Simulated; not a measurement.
**Ca7YbF16, a cell with a point defect**

```
Yb Ca F
1.0
     0.00000    5.45438    5.45438
     5.45438    0.00000    5.45438
     5.45438    5.45438    0.00000
Yb Ca F
1 7 16
Cartesian
  0.0000 0.0000 0.0000
  2.7272 2.7272 0.0000
  2.7272 0.0000 2.7272
  5.4544 2.7272 2.7272
  0.0000 2.7272 2.7272
  2.7272 5.4544 2.7272
  2.7272 2.7272 5.4544
  5.4544 5.4544 5.4544
  1.3636 1.3636 1.3636
  4.0908 4.0908 1.3636
  4.0908 1.3636 4.0908
  6.8180 4.0908 4.0908
  1.3636 4.0908 4.0908
  4.0908 6.8180 4.0908
  4.0908 4.0908 6.8180
  6.8180 6.8180 6.8180
  4.0908 4.0908 4.0908
  6.8180 6.8180 4.0908
  6.8180 4.0908 6.8180
  9.5452 6.8180 6.8180
  4.0908 6.8180 6.8180
  6.8180 9.5452 6.8180
  6.8180 6.8180 9.5452
  9.5452 9.5452 9.5452
```

Level: PBE, with U_eff = 6.65 eV on Yb f (all-electron-ortho-atomic projectors), collinear spin; 420 eV; 3×3×3 Γ-centred mesh; fermi-dirac occupations (width 0.1 eV); the program, fixed geometry. The cell carries a charge of +1 e on a uniform background.

Magnetic state (reached from a saved solution, and it need not be the lowest): Yb1 down.

- Contacts: Yb–F at 2.36 Å: least valence density 0.30 e/Å³ and ELF 0.09 there. Ca–F at 2.36 Å: least valence density 0.22 e/Å³ and ELF 0.06 there, a closed-shell (ionic or weak) contact. F–F at 2.73 Å: least valence density 0.09 e/Å³ and ELF 0.03 there, a closed-shell (ionic or weak) contact. These are pseudo-fields; inside the PAW spheres they differ from the all-electron ones.
- Forces: The largest is on F9 (and as large on other atoms): 1.02 eV/Å, components (-0.59, -0.59, -0.59). It makes 109° with the line to a nearest neighbour, Ca5 at 2.36 Å.
- Charges: Bader charges in e: Ca +1.68, Yb +2.35, F -0.82. In the mean Yb gives up most and F takes most.
- Electronic structure: The gap on the k mesh is 2.26 eV; the mesh may miss the band edges, so the true gap of this level can be smaller.
- Moments: Yb1 -0.98 μB of spin moment in Bader basins; net size 1.00 μB a cell.

Origin: a cell with a point defect, so it need not be a known compound. Caveats: an odd or shifted mesh can miss the band edges, so this level's true gap may be smaller; charged cell with a uniform background.

Run time: the run behind this (24 atoms in its input) took 40 s on 4 threads (processor not recorded). The program was a development build.
